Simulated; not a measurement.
Method: DFT PBE, scalar-relativistic, plane waves, PAW. All cells share a 420 eV cutoff and Γ-centred k meshes spaced at most about 0.3 Å⁻¹ (about 0.25 or finer for metals, 2π included). No spin polarisation.

All energies are static (0 K, no zero-point motion).

Two forms of MgSi3N2 were relaxed alike.

A. Space group P6mm (No. 183), hexagonal, a = 5.188 Å, c = 4.358 Å. Around Mg lie 6 Si at 2.89 Å; around Si lie 2 N at 1.81 Å, 4 Si at 2.59 Å and 2 Mg at 2.89 Å; N is surrounded by 3 Si at 1.81 Å.

B. Space group P6/mmm (No. 191), hexagonal, a = 5.479 Å, c = 2.817 Å. Mg has 2 Mg at 2.82 Å, 12 Si at 3.08 Å and 6 N at 3.16 Å; around Si lie 4 N at 2.12 Å, 6 Si at 2.74–2.82 Å and 4 Mg at 3.08 Å; around N lie 6 Si at 2.12 Å, 2 N at 2.82 Å, 3 N at 3.16 Å and 3 Mg at 3.16 Å.

Question: Which is lower in energy, and by how much?

Answer: A is lower, by 258 meV/atom. A has space group P6mm (No. 183), 16.9 Å³/atom and no gap on its mesh; B has space group P6/mmm (No. 191), 12.2 Å³/atom and no gap. The shortest distance is 1.81 Å (Si–N) in A and 2.12 Å (Si–N) in B. Even the lower one lies +0.33 eV/atom against the reference forms of the elements (uncorrected), so neither is stable at this level. Both come from invented guesses. The lowest form computed isn't among them: it has space group Fmmm (No. 69), 18.0 Å³/atom and lies 149 meV/atom below the best shown.

Weakly bound directions are ill-defined at this level, which has no dispersion term (P6mm), and this can change margins and order among such cells. Cells relaxed within their symmetry can be saddle points. Some candidate types were left out of the draw beforehand, so a known form may be missing.
